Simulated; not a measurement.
Elements on the sites of an ideal bcc lattice, at a guessed lattice constant:

```yaml
crystal:
  lattice:
    - [-5.54074, 5.54074, -1.84691]
    - [-5.54074, -1.84691, 5.54074]
    - [1.84691, 5.54074, 5.54074]
  atoms:
    - { symbol: Zn, position: [0.00000, 0.00000, 0.00000] }
    - { symbol: Zn, position: [0.30000, 0.80000, 0.30000] }
    - { symbol: Zn, position: [0.50000, 0.00000, 0.50000] }
    - { symbol: Zn, position: [0.20000, 0.70000, 0.70000] }
    - { symbol: Ag, position: [0.70000, 0.70000, 0.20000] }
    - { symbol: Ag, position: [0.40000, 0.40000, 0.40000] }
    - { symbol: Ag, position: [0.00000, 0.50000, 0.50000] }
    - { symbol: Ag, position: [0.40000, 0.90000, 0.90000] }
    - { symbol: Sn, position: [0.10000, 0.60000, 0.10000] }
    - { symbol: Sn, position: [0.80000, 0.30000, 0.30000] }
    - { symbol: Sn, position: [0.80000, 0.80000, 0.80000] }
    - { symbol: Sn, position: [0.90000, 0.40000, 0.90000] }
    - { symbol: Pb, position: [0.60000, 0.10000, 0.10000] }
    - { symbol: Pb, position: [0.60000, 0.60000, 0.60000] }
    - { symbol: Pb, position: [0.70000, 0.20000, 0.70000] }
    - { symbol: Pb, position: [0.30000, 0.30000, 0.80000] }
    - { symbol: Bi, position: [0.50000, 0.50000, 0.00000] }
    - { symbol: Bi, position: [0.20000, 0.20000, 0.20000] }
    - { symbol: Bi, position: [0.10000, 0.10000, 0.60000] }
    - { symbol: Bi, position: [0.90000, 0.90000, 0.40000] }
```

Cell and atoms were relaxed without symmetry on coarser meshes and computed once more. The calculation used DFT PBE, scalar-relativistic, plane waves, PAW.

Cutoff 420 eV; k points 4×5×4 on the computed 20-atom cell (Γ-centred); Gaussian smearing, width 0.10 eV; no spin polarisation.

The relaxation ran on 2×2×2 (shifted) k points with a smearing of 0.1 eV, from sites shaken by 0.02 Å.

Task: What does the relaxation give?

Result: A volume of 25.55 Å³/atom and no gap on the mesh. It lies 0.11 eV/atom above the elements' standard states (static lattices, no corrections for gases). The atoms leave their sites by 0.80 Å (root mean square) and 1.53 Å at most, and the cell stretches by up to 16.9 % at fixed volume, so the lattice hasn't survived.

```yaml
crystal:
  lattice:
    - [-6.29969, 5.02092, -1.37447]
    - [-6.44028, -1.57977, 4.82682]
    - [2.42161, 5.78490, 5.45021]
  atoms:
    - { symbol: Zn, position: [0.03222, 0.98811, 0.99599] }
    - { symbol: Zn, position: [0.38823, 0.72366, 0.37111] }
    - { symbol: Zn, position: [0.52374, 0.97498, 0.46583] }
    - { symbol: Zn, position: [0.11641, 0.68479, 0.54789] }
    - { symbol: Ag, position: [0.65896, 0.76640, 0.16744] }
    - { symbol: Ag, position: [0.38730, 0.38307, 0.41985] }
    - { symbol: Ag, position: [0.02344, 0.39457, 0.51410] }
    - { symbol: Ag, position: [0.49302, 0.95834, 0.83013] }
    - { symbol: Sn, position: [0.07226, 0.54533, 0.17771] }
    - { symbol: Sn, position: [0.74721, 0.38915, 0.30890] }
    - { symbol: Sn, position: [0.88345, 0.75866, 0.84219] }
    - { symbol: Sn, position: [0.86018, 0.38120, 0.93887] }
    - { symbol: Pb, position: [0.57161, 0.18018, 0.08516] }
    - { symbol: Pb, position: [0.62138, 0.60739, 0.64808] }
    - { symbol: Pb, position: [0.70978, 0.16655, 0.66257] }
    - { symbol: Pb, position: [0.26766, 0.36270, 0.79961] }
    - { symbol: Bi, position: [0.38865, 0.66848, 0.00827] }
    - { symbol: Bi, position: [0.22776, 0.09721, 0.24350] }
    - { symbol: Bi, position: [0.15693, 0.02477, 0.66610] }
    - { symbol: Bi, position: [0.88475, 0.94575, 0.32017] }
```

The final mesh leaves forces up to 0.36 eV/Å and stresses up to 0.6 GPa: the relaxation ran on a coarser mesh, so the cell's shape, its bonds and its energy belong partly to that mesh.

Spin-orbit coupling is left out, which matters for the bands of heavy elements.

Cost: 2 runs of about 43 core-minutes in all (earlier runs that led there not counted), on Intel Xeon Platinum 8488C (Sapphire Rapids) (shared hosts).